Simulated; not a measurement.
Structure relaxation of CuRu

Theory: DFT PBE, scalar-relativistic, plane waves, PAW. Cutoff 420 eV, Γ-centred k mesh, Gaussian smearing, no spin polarisation in the final step.

The start puts CuRu on the nickel arsenide structure type (P6_3/mmc, No. 194), with Cu in place of Ni, Ru in place of As, at a guessed volume.

```yaml
crystal:
  lattice:
    - [3.37298, 0.00000, 0.00000]
    - [-1.68649, 2.92109, 0.00000]
    - [0.00000, 0.00000, 4.81854]
  atoms:
    - { symbol: Cu, position: [0.00000, 0.00000, 0.00000] }
    - { symbol: Cu, position: [0.00000, 0.00000, 0.50000] }
    - { symbol: Ru, position: [0.33333, 0.66667, 0.25000] }
    - { symbol: Ru, position: [0.66667, 0.33333, 0.75000] }
```

Cell and atoms relax at zero pressure; the relaxation can't lower the symmetry of the start. After a coarse first stage the cell is made exact in the group found at 0.06 Å.

The zero of energy is the elements' standard structures at the same level; no fitted shifts are applied.

Task: What does it relax into?

Result: It keeps P6_3/mmc (No. 194). The result has the nickel arsenide (Cu on Ni sites) structure. Conventional cell: a = 3.844 Å, c = 4.593 Å. Cu is coordinated by 2 Cu at 2.30 Å and 6 Ru at 2.50 Å; around Ru lie 6 Cu at 2.50 Å.

```xyz
4
Lattice="3.8443 0.0000 0.0000 -1.9222 3.3293 0.0000 0.0000 0.0000 4.5934" Properties=species:S:1:pos:R:3 pbc="T T T"
Cu    0.0000    0.0000    0.0000
Cu    0.0000    0.0000    2.2967
Ru    0.0000    2.2195    1.1484
Ru    1.9222    1.1098    3.4451
```

Task: What are its volume, energy, density and gap?

Result: The volume per atom is 14.70 Å³, the density is 9.30 g/cm³ and the energy over the elements is 1.09 eV/atom. The gap on the 12×12×10 mesh is 0 eV (a metal).

The final run used a 12×12×10 mesh on its 4-atom cell and 0.10 eV smearing. The k mesh leaves about 4 meV/atom of noise in metals. Symmetry constrained the relaxation, so the result can be a saddle point. The steps took roughly 100 core-seconds in all.

Cost: 3 runs of about 1.6 core-minutes in all, on Arm Neoverse V1 (shared hosts).